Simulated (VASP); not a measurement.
# Ir (Pm-3m) in VASP: a series of runs, part 2 of 2

VASP 6.6.1. Earlier steps stand in the parts before.

### 3 Single point, PBE

File INCAR:

```
SYSTEM = Ir
ALGO     = Normal         ! electronic algorithm
EDIFF    = 1E-6           ! SCF threshold, eV
ENCUT    = 520            ! plane-wave cutoff, eV
GGA      = PE             ! functional
ISIF     = 2              ! what is computed and relaxed
ISMEAR   = -1             ! smearing method
LASPH    = .True.         ! aspherical terms in the spheres
LCHARG   = .True.         ! write CHGCAR
LELF     = .True.         ! ELF
LREAL    = .False.        ! projectors in reciprocal space
LVHAR    = .True.       
LWAVE    = .False.        ! write WAVECAR
NBANDS   = 10             ! bands
NELM     = 100            ! most SCF steps
PREC     = Accurate       ! precision mode
SIGMA    = 0.28           ! smearing width, eV
```

File KPOINTS:

```
k-points
0
Gamma
  14 14 14
  0 0 0
```

File POSCAR:

```
Ir
1.0
    2.5701608635      0.0000000000      0.0000000000
    0.0000000000      2.5701608635      0.0000000000
    0.0000000000      0.0000000000      2.5701608635
Ir
1
Direct
    0.0000000000      0.0000000000      0.0000000000
```

Potentials or basis: VASP PAW PBE potentials, release 64 (Ir).

The run is started by

```console
$ cat potpaw_PBE.64/Ir/POTCAR > POTCAR
$ mpirun -np 1 vasp_std > vasp.out
```

OUTCAR:

```text
SYSTEM = Ir
   EDIFF = 1E-6
   ENCUT = 520
   GGA = PE
   ISIF = 2
   ISMEAR = -1
   LASPH = .True.
   LREAL = .False.
   NELM = 100
   PREC = Accurate

 ion  position               nearest neighbor table
   1  0.000  0.000  0.000-

  LATTYP: Found a simple cubic cell.
 ALAT       =     2.5701608635

  Lattice vectors:

 A1 = (   2.5701608635,   0.0000000000,   0.0000000000)
 A2 = (   0.0000000000,   2.5701608635,   0.0000000000)
 A3 = (   0.0000000000,   0.0000000000,   2.5701608635)

Analysis of symmetry for initial positions (statically):
=====================================================================
 Subroutine PRICEL returns:
 Original cell was already a primitive cell.

 Routine SETGRP: Setting up the symmetry group for a
 simple cubic supercell.

 Subroutine GETGRP returns: Found 48 space group operations
 (whereof 48 operations were pure point group operations)
 out of a pool of 48 trial point group operations.

The static configuration has the point symmetry O_h .

Analysis of symmetry for dynamics (positions and initial velocities):
=====================================================================
 Subroutine PRICEL returns:
 Original cell was already a primitive cell.

 Routine SETGRP: Setting up the symmetry group for a
 simple cubic supercell.

 Subroutine GETGRP returns: Found 48 space group operations
 (whereof 48 operations were pure point group operations)
 out of a pool of 48 trial point group operations.

The dynamic configuration has the point symmetry O_h .

 Subroutine INISYM returns: Found 48 space group operations
 (whereof 48 operations are pure point group operations),
 and found     1 'primitive' translations

----------------------------------------------------------------------------------------

                                     Primitive cell

[... 111 lines left out ...]
  Thomas-Fermi vector in A             =   2.454435
   LORBIT       =      0    0 simple, 1 ext, 2 COOP (PROOUT), +10 PAW based schemes
   GGA     = PE    functional components
   LHFCALC =     F    Hartree Fock is set to
   AEXX    =    0.0000 exact exchange contribution
   IVDW    =     0    specifies the selected vdW correction
   LEPSILON=     F    determine dielectric tensor
   LRPA    =     F    only Hartree local field effects (RPA)
 non-spin polarized calculation
  energy-cutoff  :      520.00
  volume of cell :       16.98
 maximum number of plane-waves:       480
 NGX is ok and might be reduce to    20
   NGX =  9   NGY =  9   NGZ =  9

 number of electron       9.0000000 magnetization

 Free energy of the ion-electron system (eV)
  ---------------------------------------------------
  ext. energy  EPLUGINS =         0.00000000
  ---------------------------------------------------
  free energy    TOTEN  =        -8.05557862 eV

  energy without entropy =       -7.68572278  energy(sigma->0) =       -7.87065070

 E-fermi :   7.4803     XC(G=0): -12.7530

 val. band max:        7.4408179164   @ k =   0.5000   0.0714   0.0000
 cond. band min:       7.4978673916   @ k =   0.2143   0.0000   0.0000
 fundamental gap:      0.0570494752
 Fermi energy:         7.4803480047

 k-point     1 :       0.0000    0.0000    0.0000
  band No.  band energies     occupation
      1      -1.6545      2.00000
      2       1.5055      2.00000
      3       1.5055      2.00000
      4       8.7186      0.02373
      5       8.7186      0.02373
      6       8.7186      0.02373
      7      23.0246      0.00000
      8      23.0246      0.00000
      9      23.0246      0.00000
     10      28.9481      0.00000
[... 287 lines left out ...]
 k-point    24 :       0.3571    0.2143    0.0000
  band No.  band energies     occupation
      1       1.6370      2.00000
      2       3.0395      2.00000
      3       4.3437      1.99997
      4       6.5951      1.91874
      5       7.1838      1.48501
      6       7.8342      0.44067
      7      15.7830      0.00000
      8      21.9235      0.00000
      9      25.9302      0.00000
     10      29.8176      0.00000

 [... further k-points ...]

------------------------ aborting loop because EDIFF is reached ----------------------------------------

  FORCE on cell =-STRESS in cart. coord.  units (eV):
  Direction    XX          YY          ZZ          XY          YZ          ZX
  --------------------------------------------------------------------------------------
  -------------------------------------------------------------------------------------
  Total        0.2843070      0.2843070      0.2843070      0.0000000     -0.0000000      0.0000000
  in kB       26.8297884     26.8297884     26.8297884      0.0000000     -0.0000000      0.0000000
  external PRESSURE =      26.8297884 kB  Pullay stress =       0.0000000 kB

 VOLUME and BASIS-vectors are now :
 -----------------------------------------------------------------------------
  energy-cutoff  :      520.00
  volume of cell :       16.98
      direct lattice vectors                 reciprocal lattice vectors
     2.570160863  0.000000000  0.000000000     0.389080705  0.000000000  0.000000000
     0.000000000  2.570160863  0.000000000     0.000000000  0.389080705  0.000000000
     0.000000000  0.000000000  2.570160863     0.000000000  0.000000000  0.389080705

 POSITION                                       TOTAL-FORCE (eV/Angst)
 -----------------------------------------------------------------------------------
      0.00000      0.00000      0.00000         0.000000      0.000000      0.000000
 -----------------------------------------------------------------------------------
    total drift:                               -0.000000      0.000000     -0.000000

  FREE ENERGIE OF THE ION-ELECTRON SYSTEM (eV)
  ---------------------------------------------------
  free  energy   TOTEN  =        -8.0555786153 eV

  energy  without entropy=       -7.6857227761  energy(sigma->0) =       -7.87065070
```

OSZICAR:

```text
N       E                     dE             d eps       ncg     rms          rms(c)
DAV:   1     0.483779041590E+02    0.48378E+02   -0.42587E+03  2408   0.794E+02
DAV:   2    -0.743293136192E+01   -0.55811E+02   -0.53006E+02  2436   0.191E+02
DAV:   3    -0.845622115765E+01   -0.10233E+01   -0.10182E+01  2884   0.315E+01
DAV:   4    -0.846553461007E+01   -0.93135E-02   -0.93108E-02  2744   0.278E+00
DAV:   5    -0.846574582003E+01   -0.21121E-03   -0.21120E-03  2802   0.410E-01    0.112E+01
DAV:   6    -0.810654157533E+01    0.35920E+00   -0.78673E-01  2738   0.101E+01    0.483E+00
DAV:   7    -0.806016293385E+01    0.46379E-01   -0.15240E-01  3216   0.396E+00    0.163E+00
DAV:   8    -0.805771615969E+01    0.24468E-02   -0.92656E-03  2632   0.137E+00    0.108E+00
DAV:   9    -0.805557428269E+01    0.21419E-02   -0.10888E-03  2638   0.481E-01    0.255E-02
DAV:  10    -0.805557872958E+01   -0.44469E-05   -0.56347E-06  2838   0.224E-02    0.578E-03
DAV:  11    -0.805557861533E+01    0.11425E-06   -0.22827E-07  1514   0.403E-03
   1 F= -.80555786E+01 E0= -.78706507E+01  d E =-.369856E+00
```

stdout:

```text
POSCAR found type information on POSCAR Ir
 POSCAR found :  1 types and       1 ions
 scaLAPACK will be used
 LDA part: xc-table for (Slater+PW92), standard interpolation
 POSCAR, INCAR and KPOINTS ok, starting setup
 FFT: planning ... GRIDC
 FFT: planning ... GRID_SOFT
 FFT: planning ... GRID
 WAVECAR not read
 entering main loop
```

Wall time 8.5 s (1 thread of AMD EPYC 9R45 (Zen 5), shared host); peak memory 0.11 GiB.

What came out:

```yaml
Free_energy: -8.0556 eV
Pressure: 2.7 GPa
Band_gap_on_the_k_mesh: none (metal or under the smearing width)
```

Spin-orbit coupling is left out, which matters for the levels of Ir.

### 4 Single point, PBE

File INCAR:

```
SYSTEM = Ir
PREC = Accurate
ENCUT = 520
EDIFF = 1E-6
ISMEAR = -1
SIGMA = 0.15
LREAL = .False.
LASPH = .True.
NELM = 100
ALGO = Fast
ISIF = 2
LWAVE = .False.
LCHARG = .False.
GGA = PE
NBANDS = 10
```

File KPOINTS:

```
Automatic mesh
0
Gamma
  14 14 14
  0 0 0
```

POSCAR is that of step 3.

Potentials or basis: VASP PAW PBE potentials, release 64 (Ir).

The run is started by

```console
$ cat potpaw_PBE.64/Ir/POTCAR > POTCAR
$ mpirun -np 1 vasp_std > vasp.out
```

OUTCAR:

```text
SYSTEM = Ir
   PREC = Accurate
   ENCUT = 520
   EDIFF = 1E-6
   ISMEAR = -1
   LREAL = .False.
   LASPH = .True.
   NELM = 100
   ISIF = 2
   GGA = PE

 ion  position               nearest neighbor table
   1  0.000  0.000  0.000-

  LATTYP: Found a simple cubic cell.
 ALAT       =     2.5701608635

  Lattice vectors:

 A1 = (   2.5701608635,   0.0000000000,   0.0000000000)
 A2 = (   0.0000000000,   2.5701608635,   0.0000000000)
 A3 = (   0.0000000000,   0.0000000000,   2.5701608635)

Analysis of symmetry for initial positions (statically):
=====================================================================
 Subroutine PRICEL returns:
 Original cell was already a primitive cell.

 Routine SETGRP: Setting up the symmetry group for a
 simple cubic supercell.

 Subroutine GETGRP returns: Found 48 space group operations
 (whereof 48 operations were pure point group operations)
 out of a pool of 48 trial point group operations.

The static configuration has the point symmetry O_h .

Analysis of symmetry for dynamics (positions and initial velocities):
=====================================================================
 Subroutine PRICEL returns:
 Original cell was already a primitive cell.

 Routine SETGRP: Setting up the symmetry group for a
 simple cubic supercell.

 Subroutine GETGRP returns: Found 48 space group operations
 (whereof 48 operations were pure point group operations)
 out of a pool of 48 trial point group operations.

The dynamic configuration has the point symmetry O_h .

 Subroutine INISYM returns: Found 48 space group operations
 (whereof 48 operations are pure point group operations),
 and found     1 'primitive' translations

----------------------------------------------------------------------------------------

                                     Primitive cell
[... 112 lines left out ...]
  Thomas-Fermi vector in A             =   2.454435
   LORBIT       =      0    0 simple, 1 ext, 2 COOP (PROOUT), +10 PAW based schemes
   GGA     = PE    functional components
   LHFCALC =     F    Hartree Fock is set to
   AEXX    =    0.0000 exact exchange contribution
   IVDW    =     0    specifies the selected vdW correction
   LEPSILON=     F    determine dielectric tensor
   LRPA    =     F    only Hartree local field effects (RPA)
 non-spin polarized calculation
 RMM-DIIS sequential band-by-band and
  energy-cutoff  :      520.00
  volume of cell :       16.98
 maximum number of plane-waves:       480
 NGX is ok and might be reduce to    20
   NGX =  9   NGY =  9   NGZ =  9

 number of electron       9.0000000 magnetization

 Free energy of the ion-electron system (eV)
  ---------------------------------------------------
  ext. energy  EPLUGINS =         0.00000000
  ---------------------------------------------------
  free energy    TOTEN  =        -7.92175788 eV

  energy without entropy =       -7.81316250  energy(sigma->0) =       -7.86746019

 E-fermi :   7.4556     XC(G=0): -12.7520

 val. band max:        7.4406403050   @ k =   0.5000   0.0714   0.0000
 cond. band min:       7.4966989717   @ k =   0.2143   0.0000   0.0000
 fundamental gap:      0.0560586668
 Fermi energy:         7.4555792104

 k-point     1 :       0.0000    0.0000    0.0000
  band No.  band energies     occupation
      1      -1.6546      2.00000
      2       1.5038      2.00000
      3       1.5038      2.00000
      4       8.7173      0.00044
      5       8.7173      0.00044
      6       8.7173      0.00044
      7      23.0243      0.00000
      8      23.0243      0.00000
      9      23.0243      0.00000
     10      28.9493      0.00000
[... 287 lines left out ...]
 k-point    24 :       0.3571    0.2143    0.0000
  band No.  band energies     occupation
      1       1.6360      2.00000
      2       3.0385      2.00000
      3       4.3423      2.00000
      4       6.5939      1.99362
      5       7.1827      1.72090
      6       7.8330      0.14949
      7      15.7821      0.00000
      8      21.9234      0.00000
      9      25.9310      0.00000
     10      29.8204      0.00000

 [... further k-points ...]

------------------------ aborting loop because EDIFF is reached ----------------------------------------

  FORCE on cell =-STRESS in cart. coord.  units (eV):
  Direction    XX          YY          ZZ          XY          YZ          ZX
  --------------------------------------------------------------------------------------
  -------------------------------------------------------------------------------------
  Total        0.0774983      0.0774983      0.0774983      0.0000000     -0.0000000     -0.0000000
  in kB        7.3134426      7.3134426      7.3134426      0.0000000     -0.0000000     -0.0000000
  external PRESSURE =       7.3134426 kB  Pullay stress =       0.0000000 kB

 VOLUME and BASIS-vectors are now :
 -----------------------------------------------------------------------------
  energy-cutoff  :      520.00
  volume of cell :       16.98
      direct lattice vectors                 reciprocal lattice vectors
     2.570160863  0.000000000  0.000000000     0.389080705  0.000000000  0.000000000
     0.000000000  2.570160863  0.000000000     0.000000000  0.389080705  0.000000000
     0.000000000  0.000000000  2.570160863     0.000000000  0.000000000  0.389080705

 POSITION                                       TOTAL-FORCE (eV/Angst)
 -----------------------------------------------------------------------------------
      0.00000      0.00000      0.00000         0.000000      0.000000      0.000000
 -----------------------------------------------------------------------------------
    total drift:                               -0.000000      0.000000     -0.000000

  FREE ENERGIE OF THE ION-ELECTRON SYSTEM (eV)
  ---------------------------------------------------
  free  energy   TOTEN  =        -7.9217578761 eV

  energy  without entropy=       -7.8131625041  energy(sigma->0) =       -7.86746019
```

stdout:

```text
POSCAR found type information on POSCAR Ir
 POSCAR found :  1 types and       1 ions
 scaLAPACK will be used
 LDA part: xc-table for (Slater+PW92), standard interpolation
 POSCAR, INCAR and KPOINTS ok, starting setup
 FFT: planning ... GRIDC
 FFT: planning ... GRID_SOFT
 FFT: planning ... GRID
 WAVECAR not read
 entering main loop
```

Wall time 9.8 s (1 thread of AMD EPYC 9R45 (Zen 5), shared host); peak memory 0.1 GiB.

What came out:

```yaml
Free_energy: -7.9218 eV
Pressure: 0.7 GPa
Band_gap_on_the_k_mesh: none (metal or under the smearing width)
```

Spin-orbit coupling is left out, which matters for the levels of Ir.

### 5 Summary

| smearing | gap on the mesh (eV) | pressure (GPa) |
| --- | --- | --- |
| gaussian 0.05 eV | none | 0.1 |
| fermi-dirac 0.28 eV | none | 2.7 |
| fermi-dirac 0.15 eV | none | 0.7 |

Alike in all rows: task single point; level PBE; potentials or basis VASP PAW PBE potentials, release 64 (Ir); no spin polarisation; cell as given; k mesh 14 × 14 × 14; cutoff (eV) 520.

Every run on the cell as given and a fine mesh finds a metal.

Absolute energies hang on the potentials; compare differences alone.
